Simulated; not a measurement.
**FeN, blende type: one geometry, two states**

Aim: solve FeN, blende type (a borrowed structure type, volume estimated) from each of its saved states, at one geometry and mesh, and see which is lowest and how they differ.

Method: DFT, PBE, with U_eff = 3.26 eV on Fe d, plane waves, PAW.

## 1. The system as given

The structure is cubic, space group F-43m (No. 216). Conventional cell: a = 4.430 Å, b = 4.430 Å, c = 4.430 Å, α = 90.00°, β = 90.00°, γ = 90.00°. Around Fe (site symmetry -43m) lie 4 N at 1.92 Å. Around N (site symmetry -43m) lie 4 Fe at 1.92 Å.

In its conventional cell, by symmetry (the run takes the cell typed in the input):

```cif
data_structure
_symmetry_space_group_name_H-M 'F-43m'
_symmetry_Int_Tables_number 216
_cell_length_a 4.4296
_cell_length_b 4.4296
_cell_length_c 4.4296
_cell_angle_alpha 90.000
_cell_angle_beta 90.000
_cell_angle_gamma 90.000
_cell_volume 86.92
loop_
_atom_site_label
_atom_site_type_symbol
_atom_site_symmetry_multiplicity
_atom_site_Wyckoff_symbol
_atom_site_fract_x
_atom_site_fract_y
_atom_site_fract_z
_atom_site_occupancy
Fe1 Fe 4 a 0.00000 0.00000 0.00000 1
N1 N 4 d 0.25000 0.25000 0.75000 1
```

The states: A, no atom with a moment over 0.3 μB (collinear spin); B, Fe1 up (collinear spin). Each run reads its own saved solution as saved_state.

## 2. State A: the run

input.yaml

```yaml
crystal:
  lattice:
    - [0.0, 2.21481519, 2.21481519]
    - [2.21481519, 0.0, 2.21481519]
    - [2.21481519, 2.21481519, 0.0]
  atoms:
    - { symbol: Fe, position: [0.0, 0.0, 0.0], spin: 0.44 }
    - { symbol: "N", position: [0.25, 0.25, 0.25], spin: 0.44 }
kpoints:
  mp_grid: { grid: [7, 7, 7], shift: [0.0, 0.0, 0.0] }
magnetization:
  spin_polarized: true
scf:
  occupations: { method: fermi_dirac, width: 0.0612 }
  lower_state_search: "off"
  max_iter: 200
hamiltonian:
  pseudopotentials: { kind: paw }
  xc: pbe
  hubbard:
    projectors: all-electron-ortho-atomic
    sites: [{ species: Fe, l: d, u_eff: 3.26 }]
basis:
  ecutwfc: 420
  fft_grid_basis: typed
output:
  forces: true
  stress: true
  eigenvalues: true
  bader: true
  populations: true
  elf: true
  write_potential: true
  volumetric_format: npy
  dos:
    e_range: [-12, 8]
    de: 0.05
    projected: { site_lists: { Fe: [Fe], "N": ["N"] } }
checkpoint:
  read: saved_state
```

Output, cut to the lines that bear on the results:

```text
Warning: checkpoint.read: basis.xc_grid differs: saved 1, current 2 (points along each axis for each point of the dense box; where the key is left out runs that use forces, runs that use the stress, dielectric runs by a finite field, finite-displacement phonons, runs of [...]
Warning: RAYON_NUM_THREADS=1 ignored (pool sized by the plan → 1); use --threads N
Fe: projections on atomic orbitals take those of the free atom [Ne] 3s2 3p6 3d6 4s2, of charge +0.00 (hamiltonian.pseudopotentials.projection_atoms); the dataset's partial waves leave at most 1.1e-6 of an orbital's norm unspanned inside its sphere
N: projections on atomic orbitals take those of the free atom [He] 2s2 2p3, of charge +0.00 (hamiltonian.pseudopotentials.projection_atoms); the dataset's partial waves leave at most 9.3e-9 of an orbital's norm unspanned inside its sphere
[...]
Pseudopotentials: kind: paw
Pseudopotential: Fe, paw, valence charge 16, recommended cutoff 420 eV (normal), Fe.paw
Pseudopotential: N, paw, valence charge 5, recommended cutoff 420 eV (normal), N.paw
Functional definition: PBE
[...]
Crystal: 2 atoms, lattice volume = 21.729 Å³
Basis set: ecut = 420 eV, 411 PW (Γ), exchange–correlation on 48×48×48 points (8 copies of the dense FFT grid, shifted against one another)
Bands: 15, of which v1, the nominal top of the filled ones, is band 11 counted from 1 (10 counted from 0)
Symmetry: 24 space group operations
Space group: F-43m (ITA 216), of the structure as read, at distance tolerance 2.8e-5 Å
[...]
No search for a lower state was made along the close's negative reading: the deck asks for none (scf.lower_state_search: off) (following: asked_to_warn; scf.lower_state_search in the input reference).
SCF converged after 15 iterations
Magnetization: 0.1464 μB (10.5732 up, 10.4268 down)
Absolute magnetization: 0.3378 μB (∫|ρ↑−ρ↓|, with the PAW one-centre terms)
Spin contamination: 0.0183 ħ² per cell (⟨S²⟩ above its minimum at these occupations)
Per-site moments (μB) at R_I (Å): [(0.20855551858057775, 0.791210565431409), (-0.07869485907341835, 0.791210565431409)]
Free energy (F): -4861.389217 eV
[...]
E sigma→0 (E₀):  -4861.382765 eV
Entropy (-TS):   -0.012904 eV (-6.452 meV/atom)
Fermi energy:    12.098488 eV
[...]
--- Forces (eV/Å), atoms counted from 1 ---
  atom   1  Fe    -0.00000000     0.00000000     0.00000000
  atom   2  N      0.00000000     0.00000000    -0.00000000
[...]
--- Stress (GPa, compression-positive) ---
      -25.229244       0.000000       0.000000
        0.000000     -25.229244      -0.000000
        0.000000      -0.000000     -25.229244
  P = ⅓ Tr σ = -25.2292 GPa (-252.292 kbar)
--- Band table (eV; the first three rows and the last of 40) ---
  k-point 0 ↑: bands = ["-74.9828", "-41.0389", "-41.0389", "-41.0389", "-3.8072", "7.2833", "7.2833", "7.2833", "9.9621", "9.9621", "15.4444", "15.5673", "15.5673", "15.5673", "27.2463"]
[...]
Occupation matrices written to <dir>
--- Löwdin populations: 2 sites ---
  site symbol       q [e]    m [muB]
     0     Fe     15.2822     0.2497
     1      N      5.5994    -0.1054
  spilling = 0.005640 (of n_electrons = 21.000000)
--- Bader charges: 2 sites ---
  site symbol  charge [e]  shift [e]    m [muB]
     0     Fe      1.1074     0.0037     0.2354
     1      N     -1.1074     0.0037    -0.0890
  estimated error of the sums over rays = 3.5e-4 e
```

Run time: 23 s. Hardware: 1 thread of an x86-64 CPU, shared host; peak memory 0.36 GiB.

## 3. What state A looks like

States per cell by energy window, from dos.tsv and pdos.tsv (tetrahedra; eV from the Fermi level):

```
from    to  total  Fe d   N p
-7.0  -6.0   0.39  0.15  0.21
-6.0  -5.0   1.60  0.49  0.97
-5.0  -4.0   3.23  1.34  1.79
-4.0  -3.0   0.78  0.22  0.54
-3.0  -2.0   0.61  0.59  0.01
-2.0  -1.0   3.39  3.15  0.18
-1.0   0.0   0.95  0.66  0.21
 0.0   1.0   1.20  0.85  0.25
 1.0   2.0   2.23  1.41  0.70
 2.0   3.0   1.38  0.74  0.58
 3.0   4.0   0.24  0.12  0.11
 4.0   5.0   0.06  0.00  0.01
```

By element, from the tables in the log (a charge is positive for electrons lost): Löwdin charges also hold the electrons that the projection spills.

```
element  atoms  Bader charge (e)  Bader volume (Å³)  Löwdin charge (e)  Bader moment, size (μB)
     Fe      1             +1.11               10.3              +0.72                     0.24
      N      1             -1.11               11.5              -0.60                     0.09
```

The Löwdin projection spills 0.6 % of the electrons and depends on the orbitals chosen; where it disagrees with Bader's partition, neither is an observable.

Eigenvalues of the corrected shells' occupation matrices:

```
atom  shell  spin               eigenvalues
 Fe1      d    up  0.53 0.53 0.53 0.92 0.92
 Fe1      d  down  0.44 0.44 0.44 0.94 0.94
```

## 4. Run from state B

input.yaml, as its differences from that of step 2:

```diff
@@ -6,6 +6,14 @@
   atoms:
-    - { symbol: Fe, position: [0.0, 0.0, 0.0], spin: 0.44 }
-    - { symbol: "N", position: [0.25, 0.25, 0.25], spin: 0.44 }
+    - { symbol: Fe, position: [0.0, 0.0, 0.0], spin: 5.0 }
+    - { symbol: "N", position: [0.25, 0.25, 0.25] }
 kpoints:
   mp_grid: { grid: [7, 7, 7], shift: [0.0, 0.0, 0.0] }
+  band_path:
+    path:
+      - [-0.375, 0.0, 0.375]
+      - [0.0, 0.0, 0.0]
+      - [0.0, 0.0, 0.5]
+      - [-0.5, -0.25, 0.25]
+      - [-0.5, -0.5, 0.0]
+    npoints: 13
 magnetization:
```

Output, cut to the lines that bear on the results:

```text
Warning: checkpoint.read: basis.xc_grid differs: saved 1, current 2 (points along each axis for each point of the dense box; where the key is left out runs that use forces, runs that use the stress, dielectric runs by a finite field, finite-displacement phonons, runs of [...]
Warning: RAYON_NUM_THREADS=1 ignored (pool sized by the plan → 1); use --threads N
Fe: projections on atomic orbitals take those of the free atom [Ne] 3s2 3p6 3d6 4s2, of charge +0.00 (hamiltonian.pseudopotentials.projection_atoms); the dataset's partial waves leave at most 1.1e-6 of an orbital's norm unspanned inside its sphere
N: projections on atomic orbitals take those of the free atom [He] 2s2 2p3, of charge +0.00 (hamiltonian.pseudopotentials.projection_atoms); the dataset's partial waves leave at most 9.3e-9 of an orbital's norm unspanned inside its sphere
[...]
[... 2 set-up lines as earlier in the session ...]
[...]
Free energy (F): -4861.746819 eV
[...]
E sigma→0 (E₀):  -4861.740455 eV
Entropy (-TS):   -0.012728 eV (-6.364 meV/atom)
Fermi energy:    12.847219 eV
[...]
--- Forces (eV/Å), atoms counted from 1 ---
  atom   1  Fe     0.00000000    -0.00000000     0.00000000
  atom   2  N     -0.00000000     0.00000000    -0.00000000
[...]
--- Stress (GPa, compression-positive) ---
       16.012315       0.000000      -0.000000
       -0.000000      16.012315      -0.000000
        0.000000      -0.000000      16.012315
  P = ⅓ Tr σ = 16.0123 GPa (160.123 kbar)
--- Band table (eV; the first three rows and the last of 40) ---
  k-point 0 ↑: bands = ["-77.7920", "-43.7802", "-43.7802", "-43.7802", "-3.5401", "5.3675", "5.3675", "5.3675", "7.0484", "7.0484", "14.3511", "14.3511", "14.3511", "15.4226", "26.6894", "26.6894", "26.6894"]
[...]
Occupation matrices written to <dir>
--- Löwdin populations: 2 sites ---
  site symbol       q [e]    m [muB]
     0     Fe     14.7846     3.4681
     1      N      6.0491     0.3862
  spilling = 0.007917 (of n_electrons = 21.000000)
--- Bader charges: 2 sites ---
  site symbol  charge [e]  shift [e]    m [muB]
     0     Fe      1.3707     0.0027     3.6115
     1      N     -1.3707     0.0027     0.2732
  estimated error of the sums over rays = 3.0e-4 e
```

Wall time 23 s (1 thread of an x86-64 CPU, shared host); peak memory 0.36 GiB.

## 5. State B: levels and charges

Counts of states in windows (eV from the Fermi level; tetrahedra), total and projected:

```csv
from,to,total,up,down,Fe d,N p
-8.0,-7.0,1.41,1.41,0.00,0.99,0.38
-7.0,-6.0,1.40,1.40,0.00,1.04,0.32
-6.0,-5.0,2.79,1.82,0.97,1.88,0.76
-5.0,-4.0,1.35,0.32,1.03,0.53,0.75
-4.0,-3.0,1.50,0.51,0.99,0.59,0.81
-3.0,-2.0,0.48,0.48,0.00,0.16,0.26
-2.0,-1.0,0.82,0.70,0.12,0.29,0.46
-1.0,0.0,1.21,0.77,0.44,0.55,0.59
0.0,1.0,1.60,0.45,1.15,1.14,0.40
1.0,2.0,1.41,0.06,1.35,1.20,0.15
2.0,3.0,1.31,0.00,1.31,0.90,0.34
3.0,4.0,0.64,0.02,0.62,0.36,0.23
4.0,5.0,0.10,0.06,0.04,0.01,0.02
```

By element, from the tables in the log (a charge is positive for electrons lost): Löwdin charges also hold the electrons that the projection spills.

| element | atoms | Bader charge (e) | Bader volume (Å³) | Löwdin charge (e) | Bader moment, size (μB) |
| --- | --- | --- | --- | --- | --- |
| Fe | 1 | +1.37 | 9.6 | +1.22 | 3.61 |
| N | 1 | -1.37 | 12.1 | -1.05 | 0.27 |

Löwdin charges rest on a small set of atomic orbitals that misses 0.8 % of the electrons, so they need not add up to the cell's charge and can differ from Bader's even in sign.

Eigenvalues of the corrected shells' occupation matrices:

| atom | shell | spin | eigenvalues |
| --- | --- | --- | --- |
| Fe1 | d | up | 0.95 0.95 0.95 0.99 0.99 |
| Fe1 | d | down | 0.10 0.10 0.38 0.38 0.38 |

The main site moments: Fe1 up.

## 6. Results

| state | free energy (meV/atom) | largest site moment (μB) | size of the net moment (μB/cell) | gap (eV) | pressure (GPa) | largest force (eV/Å) | SCF cycles |
| --- | --- | --- | --- | --- | --- | --- | --- |
| A | 178.8 | 0.21 | 0.15 | metal | -25.2 | 0.00 | 15 |
| B | 0.0 | 3.23 | 3.88 | metal | 16.0 | 0.00 | 8 |

**Reading.** State B lies lowest, 178.8 meV per atom under state A. At the same volume their pressures differ by 41.2 GPa, the state with the larger moments having the higher pressure, so it wants the larger volume. Every run converged, so convergence alone does not show that a state is the lowest.

Limits of this run: the state may be unstable; the k mesh is coarse for a cell without a gap.
